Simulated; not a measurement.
# I started on a P site in zincblende BP, 64 atoms, charge 0

Level of theory: DFT, PBEsol, PAW, plane waves.

Command:

```sh
dft run in.yaml --threads 7 --pin off --max-ram 13300MiB --runs-dir r --events-out ev --progress --plain
```

The input less its lattice and atoms:

```yaml
crystal:
  symmetry: { detect: false }
kpoints:
  mp_grid: { grid: [1, 1, 1], shift: [0.25, 0.25, 0.25] }
hamiltonian:
  xc: pbesol
scf:
  occupations: { method: fermi_dirac, width: 0.01 }
relax:
  f_tol: 0.03
  max_steps: 80
  escape_saddle: false
  adjacent_minimum: "off"
output:
  forces: true
  eigenvalues: true
  populations: true
```

Start:

```xyz
64
Lattice="9.0404 0.0000 0.0000 0.0000 9.0404 0.0000 0.0000 0.0000 9.0404" Properties=species:S:1:pos:R:3 pbc="T T T"
B     0.0385    0.0172    0.0108
B     0.0296    0.0259    4.5174
B     0.0002    4.5420    9.0288
B     0.0146    4.5212    4.5398
B     4.5276    9.0205    9.0198
B     4.4762    0.0238    4.5107
B     4.5138    4.5168    9.0312
B     4.5057    4.5238    4.5331
B     2.2815    2.2589    0.0388
B     2.2443    2.2488    4.5049
B     2.2686    6.7934    9.0084
B     2.2289    6.7956    4.5239
B     6.7692    2.2599    8.9920
B     6.8020    2.2292    4.5078
B     6.7950    6.7779    9.0345
B     6.7646    6.7846    4.5187
B     2.2370    9.0389    2.2324
B     2.2590    9.0271    6.7728
B     2.2780    4.4945    2.2609
B     2.2468    4.4988    6.7952
B     6.7625    0.0129    2.2636
B     6.8169    9.0350    6.7810
B     6.7746    4.5146    2.2406
B     6.7944    4.5445    6.7873
B     9.0176    2.2616    2.2381
B     0.0260    2.2635    6.7676
B     9.0122    6.8028    2.2963
B     0.0190    6.7810    6.7646
B     4.5354    2.2682    2.2409
B     4.5352    2.2811    6.7708
B     4.5009    6.7828    2.2589
B     4.5384    6.7651    6.7841
P     1.1146    1.1275    1.1377
P     1.1072    1.1117    5.6363
P     1.1187    5.6282    1.1084
P     1.1250    5.6411    5.6446
P     5.6088    1.1345    1.1548
P     5.6089    1.1167    5.6614
P     5.6704    5.6799    1.1143
P     3.3502    3.4299    1.1540
P     3.3661    3.3902    5.6365
P     3.3714    7.8987    1.1413
P     3.4183    7.9492    5.6563
P     7.9527    3.3976    1.1286
P     7.9256    3.4039    5.6596
P     7.9451    7.8993    1.1214
P     7.9454    7.9258    5.6365
P     3.3969    1.1430    3.3726
P     3.4159    1.1346    7.9073
P     3.3974    5.6628    3.3917
P     3.3747    5.6597    7.8971
P     7.9006    1.1295    3.3538
P     7.9054    1.1420    7.9008
P     7.9164    5.6811    3.3853
P     7.9334    5.6002    7.8914
P     1.1116    3.3964    3.3725
P     1.1378    3.3679    7.8900
P     1.1247    7.9174    3.4063
P     1.1109    7.9383    7.9106
P     5.6544    3.3885    3.4068
P     5.6296    3.4225    7.9029
P     5.6584    7.9080    3.3912
P     5.6426    7.9083    7.8985
I     5.6329    5.6388    5.6440
```

Steps:

```
 step  energy less the first (eV)  largest force component (eV/Å)
start                       0.000                           3.515
    1                      -2.794                           1.687
    2                      -3.775                           0.567
    3                      -3.843                           0.361
    4                      -3.870                           0.051
    5                      -3.871                           0.029
```

A structure on the way, about -3.77 eV from the start:

```
B P I
1.0
     9.04038    0.00000    0.00000
     0.00000    9.04038    0.00000
     0.00000    0.00000    9.04038
B P I
32 31 1
Direct
  0.99898 0.99973 0.99868
  0.00034 0.00095 0.49783
  0.00106 0.49828 0.00012
  0.99965 0.49961 0.49809
  0.49797 0.00154 0.00099
  0.49911 0.00011 0.49825
  0.49899 0.49947 0.99873
  0.48867 0.48698 0.48579
  0.25014 0.25030 0.99898
  0.24912 0.24947 0.49788
  0.24768 0.75070 0.00077
  0.24926 0.75012 0.49856
  0.75016 0.24929 0.00032
  0.75016 0.25018 0.49871
  0.74988 0.74994 0.99967
  0.76889 0.76736 0.47562
  0.24958 0.99959 0.24979
  0.24798 0.00166 0.75010
  0.24909 0.49856 0.24861
  0.24905 0.49956 0.74908
  0.75004 0.00106 0.24849
  0.74981 0.00027 0.74946
  0.74995 0.49945 0.24898
  0.76898 0.47718 0.76639
  0.99952 0.25002 0.24933
  0.00058 0.24918 0.74960
  0.00049 0.75018 0.24863
  0.99944 0.74964 0.74930
  0.49851 0.24977 0.24905
  0.49975 0.24967 0.74891
  0.49936 0.74963 0.24895
  0.47447 0.77158 0.77073
  0.12546 0.12570 0.12474
  0.12546 0.12611 0.62506
  0.12547 0.62589 0.12560
  0.12509 0.62549 0.62492
  0.62593 0.12640 0.12557
  0.62565 0.12569 0.62477
  0.62529 0.62554 0.12520
  0.37527 0.37517 0.12506
  0.37242 0.37251 0.62611
  0.37450 0.87549 0.12542
  0.36974 0.88041 0.62395
  0.87542 0.37503 0.12497
  0.87995 0.37080 0.62319
  0.87527 0.87564 0.12564
  0.87835 0.87833 0.62512
  0.37505 0.12558 0.37421
  0.37511 0.12609 0.87440
  0.37220 0.62690 0.37139
  0.36958 0.62473 0.87916
  0.87530 0.12601 0.37402
  0.87541 0.12582 0.87447
  0.87909 0.62379 0.36940
  0.87853 0.62605 0.87794
  0.12534 0.37500 0.37394
  0.12551 0.37508 0.87479
  0.12528 0.87543 0.37417
  0.12497 0.87554 0.87470
  0.62764 0.37227 0.37128
  0.62463 0.37068 0.87777
  0.62423 0.87917 0.36972
  0.62581 0.87965 0.87869
  0.62765 0.62831 0.62897
```

End:

```
B P I
1.0
     9.04038    0.00000    0.00000
     0.00000    9.04038    0.00000
     0.00000    0.00000    9.04038
B P I
32 31 1
Direct
  0.99881 0.99913 0.99833
  0.00204 0.00241 0.49815
  0.00202 0.49898 0.00160
  0.99926 0.49956 0.49876
  0.49860 0.00243 0.00161
  0.49932 0.99944 0.49878
  0.49930 0.49956 0.99867
  0.48936 0.48970 0.48887
  0.24969 0.25007 0.99916
  0.24960 0.24994 0.49864
  0.24729 0.74986 0.00130
  0.24871 0.75000 0.49911
  0.74957 0.24771 0.00115
  0.74966 0.24904 0.49908
  0.74861 0.74894 0.99770
  0.77167 0.77169 0.47110
  0.24970 0.99994 0.24926
  0.24728 0.00214 0.74904
  0.24958 0.49947 0.24911
  0.24869 0.49992 0.74919
  0.74956 0.00203 0.24688
  0.74859 0.99847 0.74811
  0.74967 0.49990 0.24822
  0.77135 0.47228 0.77065
  0.99962 0.25005 0.24924
  0.00156 0.24775 0.74910
  0.00161 0.74990 0.24693
  0.99822 0.74899 0.74818
  0.49907 0.24996 0.24918
  0.49957 0.24907 0.74916
  0.49959 0.74998 0.24827
  0.47092 0.77231 0.77160
  0.12477 0.12512 0.12433
  0.12632 0.12689 0.62494
  0.12633 0.62579 0.12604
  0.12469 0.62516 0.62434
  0.62535 0.12684 0.12598
  0.62481 0.12503 0.62431
  0.62481 0.62511 0.12423
  0.37483 0.37519 0.12471
  0.37304 0.37340 0.62641
  0.37409 0.87558 0.12478
  0.36867 0.87994 0.62433
  0.87525 0.37444 0.12472
  0.87951 0.36913 0.62424
  0.87450 0.87489 0.12380
  0.87863 0.87896 0.62349
  0.37484 0.12546 0.37439
  0.37408 0.12558 0.87477
  0.37304 0.62723 0.37256
  0.36866 0.62510 0.87915
  0.87525 0.12554 0.37362
  0.87450 0.12456 0.87406
  0.87956 0.62504 0.36827
  0.87864 0.62432 0.87815
  0.12521 0.37515 0.37434
  0.12516 0.37447 0.87479
  0.12518 0.87560 0.37365
  0.12432 0.87489 0.87406
  0.62689 0.37340 0.37257
  0.62484 0.36912 0.87895
  0.62487 0.87979 0.36827
  0.62393 0.87898 0.87817
  0.63463 0.63507 0.63416
```

The calculation finished and met its thresholds.

Time: 26 s of wall time on 7 threads of a Neoverse-V2 processor, on a host shared with other runs; peak host memory 1.3 GiB.

Question: How much energy did the relaxation gain, and which atom moved most?

Answer: 3.87 eV in 5 steps, from a start with small random displacements; atom 32 (B) moved 0.40 Å, the median atom 0.04 Å (drift of the whole cell removed).

The one k point has no symmetry partners, which can distort the end along one axis.
